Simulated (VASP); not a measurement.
# VN in VASP: work function with PBE+D3(BJ)

Aim: the work function of VN with PBE+D3(BJ).

All numbers are computed with VASP 6.6.1; they aren't measurements. Logs are shortened: lines on timing, memory, paths and dates and some standing lists are left out, and cuts for length are marked.

**1. The structure**

The cell holds a slab with vacuum, 8 atoms: a = 2.886 Å, b = 2.886 Å, c = 25.888 Å, α = 90.00°, β = 90.00°, γ = 90.00°.

The cell was built by a generator and needn't be a form met in nature.

**2. Work function, PBE+D3(BJ)**

Contents of INCAR:

```
SYSTEM = VN
  PREC = Accurate
  ENCUT = 520
  EDIFF = 1E-7
  ISMEAR = 1
  SIGMA = 0.1
  LREAL = .False.
  LASPH = .True.
  NELM = 150
  ALGO = Normal
  ISIF = 2
  LWAVE = .False.
  LCHARG = .True.
  LDIPOL = .True.
  IDIPOL = 3
  DIPOL = 0.5 0.5 0.500
  GGA = PE
  IVDW = 12
  LVHAR = .True.
  LVACPOTAV = .True.
  KPAR = 2
```

Contents of KPOINTS:

```
Automatic mesh
0
Gamma
  11 11 1
  0 0 0
```

Contents of POSCAR:

```
VN                                      
1.0
    2.8857310900      0.0000000000      0.0000000000
    0.0000000000      2.8857310900      0.0000000000
    0.0000000000      0.0000000000     25.8881743900
  V               N             
     4     4
Selective dynamics
Direct
     0.0000000000000000    0.0000000000000000    0.3817691799999992   F   F   F
     0.5000000000000000    0.5000000000000000    0.4582196924769516   T   T   T
     1.0000000000000000    0.0000000000000000    0.5404744297106933   T   T   T
     0.5000000000000000    0.5000000000000000    0.6125017685111046   T   T   T
     0.5000000000000000    0.5000000000000000    0.3817691799999992   F   F   F
     0.0000000000000000    0.0000000000000000    0.4580151778082959   T   T   T
     0.5000000000000000    0.5000000000000000    0.5389088579228165   T   T   T
     0.0000000000000000    0.0000000000000000    0.6226427586431691   T   T   T
```

Potentials or basis: VASP PAW PBE potentials, release 64 (V_sv, N).

The run is started by

```console
> cat potpaw_PBE.64/V_sv/POTCAR potpaw_PBE.64/N/POTCAR > POTCAR
> mpirun -np 2 vasp_std > vasp.out
```

OUTCAR:

```text
SYSTEM = VN
   PREC = Accurate
   ENCUT = 520
   EDIFF = 1E-7
   ISMEAR = 1
   LREAL = .False.
   LASPH = .True.
   NELM = 150
   ISIF = 2
   GGA = PE
   IVDW = 12
 IVDW          = 12

 ion  position               nearest neighbor table
   1  0.000  0.000  0.382-   6 1.97   5 2.04   5 2.04   5 2.04   5 2.04   2 2.84   2 2.84   2 2.84
                             2 2.84
   2  0.500  0.500  0.458-   5 1.98   6 2.04   6 2.04   6 2.04   6 2.04   7 2.09   1 2.84   1 2.84
                             1 2.84   1 2.84
   3  0.000  0.000  0.540-   7 2.04   7 2.04   7 2.04   7 2.04   8 2.13   6 2.13   4 2.76   4 2.76
                             4 2.76   4 2.76
   4  0.500  0.500  0.613-   7 1.91   8 2.06   8 2.06   8 2.06   8 2.06   3 2.76   3 2.76   3 2.76
                             3 2.76
   5  0.500  0.500  0.382-   2 1.98   1 2.04   1 2.04   1 2.04   1 2.04
   6  0.000  0.000  0.458-   1 1.97   2 2.04   2 2.04   2 2.04   2 2.04   3 2.13
   7  0.500  0.500  0.539-   4 1.91   3 2.04   3 2.04   3 2.04   3 2.04   2 2.09
   8  0.000  0.000  0.623-   4 2.06   4 2.06   4 2.06   4 2.06   3 2.13

  LATTYP: Found a simple tetragonal cell.
 ALAT       =     2.8857310900
 C/A-ratio  =     8.9710973000

  Lattice vectors:

 A1 = (   2.8857310900,   0.0000000000,   0.0000000000)
 A2 = (   0.0000000000,   2.8857310900,   0.0000000000)
 A3 = (   0.0000000000,   0.0000000000,  25.8881743900)

Analysis of symmetry for initial positions (statically):
=====================================================================
 Subroutine PRICEL returns:
 Original cell was already a primitive cell.

 Routine SETGRP: Setting up the symmetry group for a
 simple tetragonal supercell.

 Subroutine GETGRP returns: Found  8 space group operations
 (whereof  8 operations were pure point group operations)
 out of a pool of 16 trial point group operations.

The static configuration has the point symmetry C_4v.

Analysis of symmetry for dynamics (positions and initial velocities):
=====================================================================
 Subroutine PRICEL returns:
 Original cell was already a primitive cell.

 Routine SETGRP: Setting up the symmetry group for a
 simple tetragonal supercell.

 Subroutine GETGRP returns: Found  8 space group operations
 (whereof  8 operations were pure point group operations)
 out of a pool of 16 trial point group operations.

The dynamic configuration has the point symmetry C_4v.

Analysis of constrained symmetry for selective dynamics:
=====================================================================
 Subroutine PRICEL returns:
 Original cell was already a primitive cell.

 Routine SETGRP: Setting up the symmetry group for a
 simple tetragonal supercell.

 Subroutine GETGRP returns: Found  8 space group operations
 (whereof  8 operations were pure point group operations)
 out of a pool of 16 trial point group operations.

The constrained configuration has the point symmetry C_4v.

 Subroutine INISYM returns: Found  8 space group operations
 (whereof  8 operations are pure point group operations),
 and found     1 'primitive' translations

----------------------------------------------------------------------------------------

                                     Primitive cell

  volume of cell :     215.5823

  direct lattice vectors                    reciprocal lattice vectors
     2.885731090  0.000000000  0.000000000     0.346532636  0.000000000  0.000000000
     0.000000000  2.885731090  0.000000000     0.000000000  0.346532636  0.000000000
     0.000000000  0.000000000 25.888174390     0.000000000  0.000000000  0.038627676

  length of vectors
     2.885731090  2.885731090 25.888174390     0.346532636  0.346532636  0.038627676

  position of ions in fractional coordinates (direct lattice)
     0.000000000  0.000000000  0.381769180
     0.500000000  0.500000000  0.458219692
     0.000000000  0.000000000  0.540474430
     0.500000000  0.500000000  0.612501769
     0.500000000  0.500000000  0.381769180
     0.000000000  0.000000000  0.458015178
     0.500000000  0.500000000  0.538908858
     0.000000000  0.000000000  0.622642759

  ion indices of the primitive-cell ions
   primitive index   ion index
                 1           1
                 2           2
                 3           3
                 4           4
                 5           5
                 6           6
                 7           7
                 8           8

----------------------------------------------------------------------------------------

 KPOINTS: Automatic mesh

Automatic generation of k-mesh.
 Grid dimensions read from file:
 generate k-points for:   11   11    1

 Generating k-lattice:

  Cartesian coordinates                     Fractional coordinates (reciprocal lattice)
     0.031502967  0.000000000  0.000000000     0.090909091  0.000000000  0.000000000
     0.000000000  0.031502967  0.000000000     0.000000000  0.090909091  0.000000000
     0.000000000  0.000000000  0.038627676     0.000000000  0.000000000  1.000000000

  Length of vectors
     0.031502967  0.031502967  0.038627676

  Shift w.r.t. Gamma in fractional coordinates (k-lattice)
     0.000000000  0.000000000  0.000000000

 Subroutine IBZKPT returns following result:
 ===========================================

 Found     21 irreducible k-points:

 Following reciprocal coordinates:
            Coordinates               Weight
  0.000000  0.000000  0.000000      1.000000
  0.090909  0.000000  0.000000      4.000000
  0.181818  0.000000  0.000000      4.000000
  0.272727  0.000000  0.000000      4.000000
  0.363636  0.000000  0.000000      4.000000
  0.454545  0.000000  0.000000      4.000000
[... 13 lines left out ...]
  0.454545  0.363636  0.000000      8.000000
  0.454545  0.454545  0.000000      4.000000
   k-points           NKPTS =     21   k-points in BZ     NKDIM =     21   number of bands    NBANDS=     43
   number of dos      NEDOS =    301   number of ions     NIONS =      8
   total plane-waves  NPLWV = 112896
   dimension x,y,z NGX =    24 NGY =   24 NGZ =  196
   dimension x,y,z NGXF=    48 NGYF=   48 NGZF=  392
   ions per type =               4   4
   NGX,Y,Z   is equivalent  to a cutoff of  13.83, 13.83, 12.59 a.u.
   NGXF,Y,Z  is equivalent  to a cutoff of  27.65, 27.65, 25.17 a.u.
 SYSTEM =  VN
   PREC   = accura    normal or accurate (medium, high low for compatibility)
   ISTART =      0    job   : 0-new  1-cont  2-samecut
   ICHARG =      2    charge: 1-file 2-atom 10-const
   ISPIN  =      1    spin polarized calculation?
   LNONCOLLINEAR =      F non collinear calculations
   LSORBIT =      F    spin-orbit coupling
   LASPH  =      T    aspherical Exc in radial PAW
   ENCUT  =  520.0 eV  38.22 Ry    6.18 a.u.   5.37  5.37 48.13*2*pi/ulx,y,z
   NELM   =    150;   NELMIN=  2; NELMDL= -5     # of ELM steps
   EDIFF  = 0.1E-06   stopping-criterion for ELM
   LREAL  =      F    real-space projection
   EDIFFG = 0.1E-05   stopping-criterion for IOM
   NSW    =      0    number of steps for IOM
   IBRION =     -1    ionic relax: 0-MD 1-quasi-New 2-CG
   NFREE  =      0    steps in history (QN), initial steepest desc. (CG)
   ISIF   =      2    stress and relaxation
   ISYM   =      2    0-nonsym 1-usesym 2-fastsym
   POTIM  = 0.5000    time-step for ionic-motion
   TEBEG  =    0.0;   TEEND  =   0.0 temperature during run
   PSTRESS=    0.0 pullay stress
   NELECT =      72.0000    total number of electrons
   NUPDOWN=      -1.0000    fix difference up-down
   EMIN   =  10.00;   EMAX   =-10.00  energy-range for DOS
   EFERMI =   0.00;   METHOD = LEGACY
   ISMEAR =     1;   SIGMA  =   0.10  broadening in eV -4-tet -1-fermi 0-gaus
   EFERMI_NEDOS =   21; number of points for ismear=-14 and -15
   IALGO  =     38    algorithm
   IMIX   =      4    mixing-type and parameters
     AMIX     =   0.40;   BMIX     =  1.00
     AMIX_MAG =   1.60;   BMIX_MAG =  1.00
  volume/ion in A,a.u.               =      26.95       181.85
  Fermi-wavevector in a.u.,A,eV,Ry     =   1.135833  2.146414 17.553113  1.290117
  Thomas-Fermi vector in A             =   2.272538
   LORBIT       =      0    0 simple, 1 ext, 2 COOP (PROOUT), +10 PAW based schemes
   GGA     = PE    functional components
   LHFCALC =     F    Hartree Fock is set to
   AEXX    =    0.0000 exact exchange contribution
   IVDW    =    12    specifies the selected vdW correction
   LEPSILON=     F    determine dielectric tensor
   LRPA    =     F    only Hartree local field effects (RPA)
 non-spin polarized calculation
 Methfessel and Paxton  Order N= 1 SIGMA  =   0.10
  energy-cutoff  :      520.00
  volume of cell :      215.58
 maximum number of plane-waves:      5869
 NGX is ok and might be reduce to    24
   NGX = 11   NGY = 11   NGZ = 97

 dipolmoment           0.000000      0.000000     -0.160587 electrons x Angstroem

 number of electron      71.9999990 magnetization

 dipolmoment           0.000000      0.000000      0.018560 electrons x Angstroem

 Free energy of the ion-electron system (eV)
  ---------------------------------------------------
  ext. energy  EPLUGINS =         0.00000000
  ---------------------------------------------------
  free energy    TOTEN  =       -76.30933887 eV

  energy without entropy =      -76.30746264  energy(sigma->0) =      -76.30871346

 E-fermi :   1.3948     XC(G=0):  -5.0927

 val. band max:        1.3882010000   @ k =   0.2727   0.1818   0.0000
 cond. band min:       1.4010834673   @ k =   0.2727   0.0000   0.0000
 fundamental gap:      0.0128824674
 Fermi energy:         1.3948379715

 k-point     1 :       0.0000    0.0000    0.0000
  band No.  band energies     occupation
      1     -63.9080      2.00000
      2     -63.8679      2.00000
      3     -63.8239      2.00000
      4     -63.7657      2.00000
      5     -37.8994      2.00000
      6     -37.7901      2.00000
[... 35 lines left out ...]
     42       1.7530     -0.00000
     43       1.7530     -0.00000
[... 879 lines left out ...]
      3     -63.7882      2.00000
      4     -63.7422      2.00000
      5     -37.9909      2.00000
      6     -37.9909      2.00000
[... 35 lines left out ...]
     42       2.7707     -0.00000
     43       2.7946     -0.00000

------------------------ aborting loop because EDIFF is reached ----------------------------------------

 Edisp (eV)   -2.77963

 E8    (eV) :    -1.1899

  FORCE on cell =-STRESS in cart. coord.  units (eV):
  Direction    XX          YY          ZZ          XY          YZ          ZX
  --------------------------------------------------------------------------------------
  -------------------------------------------------------------------------------------
  Total      -5.64314    -5.64314    -0.10394     0.00000    -0.00000     0.00000
  in kB     -41.93902   -41.93902    -0.77247     0.00000    -0.00000     0.00000
  external pressure =      -28.22 kB  Pullay stress =        0.00 kB

 VOLUME and BASIS-vectors are now :
 -----------------------------------------------------------------------------
  energy-cutoff  :      520.00
  volume of cell :      215.58
      direct lattice vectors                 reciprocal lattice vectors
     2.885731090  0.000000000  0.000000000     0.346532636  0.000000000  0.000000000
     0.000000000  2.885731090  0.000000000     0.000000000  0.346532636  0.000000000
     0.000000000  0.000000000 25.888174390     0.000000000  0.000000000  0.038627676

 POSITION                                       TOTAL-FORCE (eV/Angst)
 -----------------------------------------------------------------------------------
      0.00000      0.00000      9.88331         0.000000     -0.000000      1.923582
      1.44287      1.44287     11.86247         0.000000      0.000000     -0.005236
      0.00000      0.00000     13.99190         0.000000     -0.000000     -0.005691
      1.44287      1.44287     15.85655         0.000000      0.000000     -0.003442
      1.44287      1.44287      9.88331         0.000000     -0.000000     -1.916479
      0.00000      0.00000     11.85718         0.000000     -0.000000     -0.000213
      1.44287      1.44287     13.95137         0.000000      0.000000      0.001647
      0.00000      0.00000     16.11908         0.000000     -0.000000      0.005832
 -----------------------------------------------------------------------------------
    total drift:                                0.000000     -0.000000      0.000093

  FREE ENERGIE OF THE ION-ELECTRON SYSTEM (eV)
  ---------------------------------------------------
  free  energy   TOTEN  =       -79.0889676385 eV

  energy  without entropy=      -79.0870914102  energy(sigma->0) =      -79.08834223

 vacuum level on the upper side and lower side of the slab         5.239         4.836
```

Run time: 3.3 min. Hardware: 2 MPI ranks of Intel Xeon Platinum 8375C at 2.90GHz (Ice Lake), shared host; peak memory 0.41 GiB.

What came out:

```yaml
Free_energy: -79.0890 eV
Largest_force: 1.924 eV/Å
Band_gap_on_the_k_mesh: none (metal or under the smearing width)
Dispersion_energy_per_atom: -0.347 eV
Work_function_of_the_upper_face: 3.84 eV
Work_function_of_the_lower_face: 3.44 eV
```

Forces in eV/Å, atoms in the order of the input:
```
V    0.000  0.000  1.924
V    0.000  0.000 -0.005
V    0.000  0.000 -0.006
V    0.000  0.000 -0.003
N    0.000  0.000 -1.916
N    0.000  0.000  0.000
N    0.000  0.000  0.002
N    0.000  0.000  0.006
```

Levels at points of the mesh, in eV from the Fermi level:
| k point | band 32 | band 33 | band 34 | band 35 | band 36 | band 37 | band 38 | band 39 | band 40 | band 41 |
| --- | --- | --- | --- | --- | --- | --- | --- | --- | --- | --- |
| (0.00, 0.00, 0.00) | -2.62 | -2.28 | -2.28 | -2.11 | -1.61 | -0.87 | -0.87 | -0.48 | -0.32 | -0.08 |

Caveat: the run has no spin polarisation. With open d or f shells a metallic result of PBE can be an artefact of self-interaction; +U or a hybrid may open a gap.
